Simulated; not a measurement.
These are results of an electronic-structure code, DFT PBE, scalar-relativistic, plane waves, PAW, and for the lanthanide a 4f-in-core norm-conserving potential, not measurements. All cells share a 690 eV cutoff and Γ-centred k meshes spaced at most about 0.3 Å⁻¹ (about 0.25 or finer for metals, 2π included). No spin polarisation.

These are static total energies at zero pressure.

Two relaxed structures of Sm₃BRh:

1. Space group Pm-3m (No. 221), cubic, a = 5.007 Å. Sm is surrounded by 2 B at 2.50 Å, 4 Rh at 3.54 Å and 8 Sm at 3.54 Å; B has 6 Sm at 2.50 Å; Rh is surrounded by 12 Sm at 3.54 Å.

2. Space group Pm-3m (No. 221), cubic, a = 5.305 Å. Sm is surrounded by 2 Rh at 2.65 Å, 4 B at 3.75 Å and 8 Sm at 3.75 Å; B has 12 Sm at 3.75 Å; around Rh lie 6 Sm at 2.65 Å.

Question: Which arrangement of the elements on these sites is preferred, and by what margin?

Answer: Cell 1 is lower, by 0.48 eV/atom. The two share one framework of sites and differ in which element sits where. Cell 1 has the antiperovskite type, space group Pm-3m (No. 221), 25.1 Å³/atom and no gap on its mesh; cell 2 has the antiperovskite type, space group Pm-3m (No. 221), 29.9 Å³/atom and no gap. Counting Rh or Sm atoms around B (for each partner element, those within 1.25 times its shortest distance or 1.15 times the sum of covalent radii, where it is the nearest in units of that sum or under 1.3; the shortest distance is added where it is long for a bond), cell 1 has B 6 and cell 2 has B 12 from 3.8 Å. The denser one is the lower, and pressure would at first widen the difference. Even the lower one lies +0.10 eV/atom against the reference forms of the elements (uncorrected), so neither is stable at this level. Both come from invented guesses.

The lanthanide is trivalent by construction, without f bands, f moments or other valences.
